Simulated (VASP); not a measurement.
Runs of VASP 6.6.1 on RbPd. It takes space group Fm-3m (No. 225, cubic). Conventional cell: a = 6.194 Å, b = 6.194 Å, c = 6.194 Å, α = 90.00°, β = 90.00°, γ = 90.00°. Rb (site symmetry m-3m) is surrounded by 6 Pd at 3.10 Å. Around Pd (site symmetry m-3m) lie 6 Rb at 3.10 Å. The cell was built by a generator and needn't be a form met in nature.

```tsv
task	level	potentials or basis	spin	cell	k mesh	cutoff (eV)	smearing	gap on the mesh (eV)	pressure (GPa)	relaxed volume (Å³/atom)
density of states	SCAN+D3	VASP PAW PBE potentials, release 64 (Rb_pv, Pd)	non-collinear, random start, SOC	as given	6 × 6 × 6	500	tetrahedron	-	3.4	-
relaxation of cell and atoms	PBE	VASP PAW PBE potentials, release 64 (Rb_sv, Pd)	off	relaxed	8 × 8 × 8	600	methfessel-paxton 0.2 eV	none	0.1	37.41
single point	PBE	VASP PAW PBE potentials, release 64 (Rb_sv, Pd)	off	as given	8 × 8 × 8	520	fermi-dirac 0.05 eV	none	4.0	-
relaxation of cell and atoms	LDA	VASP PAW LDA potentials, release 64 (Rb_sv, Pd)	off	relaxed	8 × 8 × 8	600	methfessel-paxton 0.2 eV	none	0.0	(a)
```

**Question.** Fill in the values left out.

**Answer.** (a) 29.18.

Caveats: the PAW data sets were made with another functional, which shifts forces and pressure a little (some runs); the volume moved by over 15 % at a fixed basis, so the end points are rough (some runs).

A k mesh can miss the band edges, and rows without SOC leave out spin-orbit coupling on Pd, Rb.

A gap of «none» marks a metal or a gap under the smearing width.

The runs don't all hold the same shells in valence.

Timing: 4 timed runs behind this (inputs of 2 atoms) took 37 s to 21 min of wall time each, on one MPI rank of Intel Xeon Platinum 8488C (Sapphire Rapids). Of these: PBE single point, 37 s; LDA cell relaxation, 42 s; PBE cell relaxation, 82 s. Launch command of the longest: `mpirun -np 1 vasp_ncl > vasp.out`. This isn't a like-for-like benchmark. The hosts were shared, so the times are rough.
